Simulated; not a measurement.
All numbers below come from an electronic-structure code, DFT PBE, scalar-relativistic, plane waves, PAW. Settings: cutoff 420 eV, Γ-centred meshes spaced at most about 0.3 Å⁻¹, and about 0.25 Å⁻¹ or finer for metals (2π included), Gaussian smearing. Cells run with spin keep no moment; the others have no spin polarisation.

Each guess is relaxed in cell and atoms at zero pressure, on a coarse mesh first where it starts far from rest and then on a converged one. The steps can't lower the symmetry of the start, but it can rise. Energies are static (0 K, no zero-point motion).

Two unrelaxed guesses for MgH2Ir2:

Guess 1.

```yaml
crystal:
  lattice:
    - [3.37500, 0.00000, 0.00000]
    - [-1.68750, 2.92283, 0.00000]
    - [0.00000, 0.00000, 6.91913]
  atoms:
    - { symbol: Mg, position: [0.00000, 0.00000, 0.50000] }
    - { symbol: H, position: [0.33333, 0.66667, 0.00000] }
    - { symbol: H, position: [0.66667, 0.33333, 0.00000] }
    - { symbol: Ir, position: [0.00000, 0.00000, 0.79815] }
    - { symbol: Ir, position: [0.00000, 0.00000, 0.20185] }
```

Guess 2.

```yaml
crystal:
  lattice:
    - [3.76946, 0.00000, 0.00000]
    - [-1.88473, 3.26445, 0.00000]
    - [0.00000, 0.00000, 4.44628]
  atoms:
    - { symbol: Mg, position: [0.00000, 0.00000, 0.00000] }
    - { symbol: H, position: [0.33333, 0.66667, 0.34807] }
    - { symbol: H, position: [0.66667, 0.33333, 0.65193] }
    - { symbol: Ir, position: [0.66667, 0.33333, 0.16211] }
    - { symbol: Ir, position: [0.33333, 0.66667, 0.83789] }
```

Question: Do they relax into the same structure? If not, which is lower?

Answer: No. Guess 2 ends lower, by 262 meV/atom. Guess 1: P6/mmm at 13.7 Å³/atom → P6/mmm at 10.9 Å³/atom; Guess 2: P-3m1 at 10.9 Å³/atom → P-3m1 at 11.1 Å³/atom. Counting H atoms around Ir and Mg (those within 1.25 times the shortest such distance or 1.15 times the sum of covalent radii; a plus sign parts nearer from farther groups; the shortest distance is added where it is long for a bond), the end of guess 1 has Mg 12+12 from 4.3 Å, Ir 6 and the end of guess 2 has Mg 6 from 2.6 Å, Ir 2. End of guess 1. Conventional cell: a = 2.802 Å, c = 8.031 Å. Mg is surrounded by 2 Ir at 2.56 Å and 6 Mg at 2.80 Å; H has 3 H at 1.62 Å and 6 Ir at 2.18 Å; around Ir lie 6 H at 2.18 Å and 1 Mg at 2.56 Å. End of guess 2. Conventional cell: a = 4.312 Å, c = 3.441 Å. Mg is surrounded by 6 H at 2.62 Å and 6 Ir at 2.66 Å; H has 2 Ir at 1.71–1.73 Å, 3 Ir at 2.49 Å and 3 Mg at 2.62 Å; Ir has 2 H at 1.71–1.73 Å, 3 H at 2.49 Å and 3 Mg at 2.66 Å.

Ends held by symmetry can be saddle points. Neither end is the lowest form computed: that has space group I4/mmm (No. 139) and lies 247 meV/atom below the better end. Even the lowest of the cells shown lies +0.34 eV/atom against the elements. These runs have no spin–orbit coupling, which can matter for Ir. With hydrogen, zero-point motion can shift such differences by 10 meV/atom or more. Some structure types and database cells were kept out of the candidates from the start, so a known form may be missing.
